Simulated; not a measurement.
Runs of the program on RuSe2. The structure is trigonal, space group R-3m (No. 166). Conventional cell: a = 3.820 Å, b = 3.820 Å, c = 17.324 Å, α = 90.00°, β = 90.00°, γ = 120.00°. Ru (site symmetry -3m) has 6 Se at 2.62 Å as nearest neighbours. Around Se (site symmetry 3m) lie 3 Ru at 2.62 Å. The cell was built by a generator and needn't be a form met in nature.

```csv
level,spin,U,fixed moment (μB),gap on the mesh (eV),pressure (GPa),moment (μB),largest force (eV/Å)
LDA+U,"collinear, ferromagnetic start",Ru d U = 3 eV,-,none,-12.2,1.92,1.01
PBEsol+U,"collinear, random start",Ru d U = 8 eV,-,none,(a),2.01,0.22
LDA+U,"collinear, program default start",Ru d U = 3 eV,-,none,-12.2,1.92,1.01
LDA+U,"collinear, random start",Ru d U = 3 eV,-,none,-13.7,1.15,(b)
LDA+U,"collinear, ferromagnetic start",Ru d U = 3 eV,3,-,-8.5,3.00,0.52
```

Alike in all rows: task single point; potentials or basis built-in PAW; cell as given; k mesh 6 × 6 × 6; cutoff (eV) 420; smearing gaussian 0.05 eV.

Estimate the missing entries.

(a) -2.5; (b) 1.40.

Caveats: the magnetic or orbital state may not be the lowest; the PAW data sets come from PBE, with cores solved anew for the run's functional, which leaves a small shift of forces and pressure; forces of over 1 eV/Å show positions far from the minimum, so gaps and moduli don't describe the material at rest (some runs); the total moment is fixed, so each spin has its own Fermi level (some runs); the thresholds are loose for stress (some runs).

A k mesh can miss the band edges, and the runs leave out spin-orbit coupling on Ru, Se.

A gap of «none» marks a metal or a gap under the smearing width.

Wall time of the runs with 3 atoms in the input: LDA+U single point (4 runs), 56 s to 4.1 min each; PBEsol+U single point, 6.1 min. They ran on 2 threads of Arm Neoverse V1. Launch command: `dft run input.yaml --threads 2 --pin off --max-ram 5632MiB --backend cpu --events-out ev --progress --plain --runs-dir out`. The times give a sense of scale, and aren't a controlled comparison. The hosts were shared, and the program was a development build.
